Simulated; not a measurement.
**Two self-consistent states of CuF2, rutile type**

Aim: solve CuF2, rutile type (a borrowed structure type, volume estimated) from each of its saved states, at one geometry and mesh, and see which is lowest and how they differ.

All numbers below are computed with an electronic-structure code (DFT, PBE, with U_eff = 5.17 eV on Cu d, plane waves, PAW).

## 1. The cell

Symmetry: P4_2/mnm, No. 136, tetragonal system. Conventional cell: a = 4.687 Å, b = 4.687 Å, c = 3.081 Å, α = 90.00°, β = 90.00°, γ = 90.00°. Around Cu (site symmetry mmm) lie 6 F at 2.02 Å. Around F (site symmetry m2m) lie 3 Cu at 2.02 Å.

As a file:

```
CELL_PARAMETERS angstrom
4.68726 0.00000 0.00000
0.00000 4.68726 0.00000
0.00000 0.00000 3.08118
ATOMIC_POSITIONS crystal
Cu 0.00000 0.00000 0.00000
Cu 0.50000 0.50000 0.50000
F 0.30400 0.30400 0.00000
F 0.69600 0.69600 0.00000
F 0.80400 0.19600 0.50000
F 0.19600 0.80400 0.50000
```

The states: A, Cu1 up, Cu2 up (collinear spin); B, Cu1 down, Cu2 up (collinear spin). Each run reads its own saved solution as saved_state.

## 2. State A: the run

File input.yaml:

```yaml
crystal:
  lattice:
    - [4.68725672, 0.0, 0.0]
    - [0.0, 4.68725672, 0.0]
    - [0.0, 0.0, 3.08117606]
  atoms:
    - { symbol: Cu, position: [0.0, 0.0, 0.0], spin: 1.0 }
    - { symbol: Cu, position: [0.5, 0.5, 0.5], spin: 1.0 }
    - { symbol: F, position: [0.304, 0.304, 0.0] }
    - { symbol: F, position: [0.696, 0.696, 0.0] }
    - { symbol: F, position: [0.804, 0.196, 0.5] }
    - { symbol: F, position: [0.196, 0.804, 0.5] }
  symmetry: { detect: false, time_reversal: true }
kpoints:
  mp_grid: { grid: [5, 5, 8], shift: [0, 0, 0] }
magnetization:
  spin_polarized: true
scf:
  occupations: { method: gaussian, width: 0.042 }
  lower_state_search: "off"
  max_iter: 200
hamiltonian:
  pseudopotentials: { kind: paw }
  xc: pbe
  hubbard:
    projectors: all-electron-ortho-atomic
    sites: [{ species: Cu, l: d, u_eff: 5.17 }]
basis:
  ecutwfc: 420
  fft_grid_basis: typed
output:
  forces: true
  stress: true
  eigenvalues: true
  bader: true
  populations: true
  elf: true
  write_potential: true
  volumetric_format: npy
  dos:
    e_range: [-12, 8]
    de: 0.05
    projected: { site_lists: { Cu: [Cu], F: [F] } }
checkpoint:
  read: saved_state
```

## 4. Run from state B

input.yaml, as its differences from that of step 2:

```diff
@@ -15,2 +15,16 @@
   mp_grid: { grid: [5, 5, 8], shift: [0, 0, 0] }
+  band_path:
+    path:
+      - [0.0, 0.0, 0.0]
+      - [0.0, 0.5, 0.0]
+      - [0.5, 0.5, 0.0]
+      - [0.0, 0.0, 0.0]
+      - [0.0, 0.0, 0.5]
+      - [0.0, 0.5, 0.5]
+      - [0.5, 0.5, 0.5]
+      - [0.0, 0.0, 0.5]
+      - [0.0, 0.5, 0.0]
+      - [0.0, 0.5, 0.5]
+      - [0.5, 0.5, 0.0]
+    npoints: 6
 magnetization:
```

(Steps that only read results are left out.)

**Question.** What will these runs give? Wanted: for each run, free energy; largest site moment; size of the net moment; gap; pressure; largest force.

As calculated:

```csv
state,free energy (meV/atom),largest site moment (μB),size of the net moment (μB/cell),gap (eV),pressure (GPa),largest force (eV/Å),SCF cycles
A,3.7,0.82,2.00,1.22,6.5,1.14,10
B,0.0,0.80,0.00,1.66,6.4,1.17,14
```

**Reading.** State B lies lowest, 3.7 meV per atom under state A. Gaps that take in a band path and gaps read on the mesh alone aren't sampled alike. Every run converged, so convergence alone does not show that a state is the lowest.

Run times: of two timed runs behind this (inputs of 6 atoms), the shorter took 50 s of wall time and the longer 64 s, on one thread (processor not recorded). The program was a development build.
